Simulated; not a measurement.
Input

```yaml
crystal:
  lattice:
    - [-2.0287155323, 2.0287155323, 2.0287155323]
    - [2.0287155323, -2.0287155323, 2.0287155323]
    - [2.0287155323, 2.0287155323, -2.0287155323]
  atoms:
    - { symbol: Na, position: [0.0, 0.0, 0.0] }
hamiltonian:
  xc: lda
  pseudopotentials:
    kind: paw
    paw:
      Na: "pseudopotentials/Na.paw"
basis:
  ecutwfc: 420
  fft_grid_basis: typed
kpoints:
  mp_grid: { grid: [11, 11, 11], shift: [0, 0, 0] }
magnetization:
  spin_polarized: false
scf:
  occupations: { method: methfessel_paxton, width: 0.2 }
  lower_state_search: "off"
output:
  stress: true
```

and its output:

```
Warning: the record states the generating functional pbe (its physics header spells it `PBE`), which answers neither for hamiltonian.xc's functional nor for the lda family's — results may be inconsistent (PPs are generated against a specific XC)
Engine: dft, x86_64-unknown-linux-gnu
Pseudopotentials: kind: paw
Pseudopotential: Na, paw, valence charge 9, recommended cutoff 420 eV (normal) 
Functional definition: SPW92
  exchange = slater_x
  correlation = pw_c
Crystal: 1 atoms, lattice volume = 33.398 Å³
Basis set: ecut = 420 eV, 627 PW (Γ)
Bands: 9, of which v1, the nominal top of the filled ones, is band 5 counted from 1 (4 counted from 0)
Symmetry: 48 space group operations
Space group: Im-3m (ITA 229), of the structure as read, at distance tolerance 3.2e-5 Å
k-points: 56 of 1331
Non-local potential: Na, projectors of the file, l = 0: 3, l = 1: 2, l = 2: 1
PAW form: soft (Blöchl's): semilocal exchange-correlation on the pseudo side does not see the compensation charge
PAW frozen core: Na, regenerated for the run's functional, and the local potential with it (the file was generated under x = pbe(κ = 0.804, μ = 0.2195149727645171), c = pbe(β = 0.06672455060314922))
PAW one-centre angular grid: Na, 110 points (default); XC on 64 Gauss nodes
Initial density: superposition of atomic densities (neutral atoms: chi_scale 0, normalization atom), corrected by the library's trained network
Initial wavefunctions: pseudopotential atomic-orbital guess
Functional: x = slater, c = lda
SCF iter   1: F=—  HF=-1466.614215 eV  |F-HF|=—  |Δ(HF+E_count)|=         —  Δρ=5.60e-3  dr2=4.28e-3  ethr=1.77e-3  ⟨swp⟩=4.9  Hψ=3046  notcnv=0
SCF iter   2: F=—  HF=-1466.610595 eV  |F-HF|=—  |Δ(HF+E_count)|=   3.62e-3  S|Δr|=    0.00e0  Δρ=7.33e-4  dr2=8.17e-5  ethr=4.76e-5  ⟨swp⟩=2.0  Hψ=1172  notcnv=0
SCF iter   3: F=—  HF=-1466.610589 eV  |F-HF|=—  |Δ(HF+E_count)|=   5.96e-6  S|Δr|=    0.00e0  Δρ=1.24e-4  dr2=6.03e-6  ethr=9.08e-7  ⟨swp⟩=2.0  Hψ=702  notcnv=0
SCF iter   4: F=-1466.610595 eV  HF=-1466.610595 eV  |F-HF|=2.20e-8  |Δ(HF+E_count)|=   5.83e-6  S|Δr|=    0.00e0  Δρ=1.26e-5  dr2=2.42e-8  ethr=1.11e-9  ⟨swp⟩=3.3  Hψ=1752  notcnv=0
SCF 1 converged in 4 iterations: F = -1466.610595 eV  dr2 = 2.42e-8
SCF converged after 4 iterations
Stability not checked: this state was not tested for a lower state beside it, because cold or Methfessel-Paxton smearing, or corrected tetrahedra, fill the levels in a way that the test cannot read (fill_not_monotonic; see scf.lower_state_search)
Free energy (F): -1466.610595 eV
Harris-Foulkes:  -1466.610595 eV  (|F-HF|=2.20e-8)
Internal energy: -1466.611749 eV  (E = F + TS)
E sigma→0 (E₀):  -1466.610883 eV
Entropy (-TS):   0.001154 eV (1.154 meV/atom)
Fermi energy:    2.070220 eV
--- Per-component energies (eV) ---
  E_band       = -237.413520
  E_kinetic    = 120.235435
  E_local      = -1411.728944  (includes V_loc(G=0)·N_el)
  E_nonlocal   = 116.666835
  E_hartree    = 513.282459
  E_xc         = -37.460614
  E_vxc        = -48.742539  (∫ρ·V_xc dr)
  E_paw        = -244.670840  (= ΣΔE_a)
  E_vpaw       = -40.413416  (= ΣTr[D̂ρ^β])
  E_aug_tail   = -0.000012  (compensation charges beyond the density's cutoff)
  E_ewald      = -523.076957
  E_core_change = 0.140890  (= ΣΔE_core)
  E_smearing   = 0.001154  (= −TS)
  E_closure    = -0.000000  (closes the sum)
  Σ components = -1466.610595   (vs F -1466.610595, Δ=0.00e0)
--- Stress (GPa, compression-positive) ---
       -0.045542       0.000000       0.000000
        0.000000      -0.045542       0.000000
       -0.000000       0.000000      -0.045542
  P = ⅓ Tr σ = -0.0455 GPa (-0.455 kbar)
```

Command:

```sh
dft run input.yaml --threads 2 --pin off --max-ram 5120MiB --backend cpu --events-out ev --progress --plain --runs-dir out
```

On 2 threads of AMD EPYC 9R45 (Zen 5) (shared host) this took about 0.21 s of wall time and 0.31 s of CPU time, with 0.31 GiB at the peak.
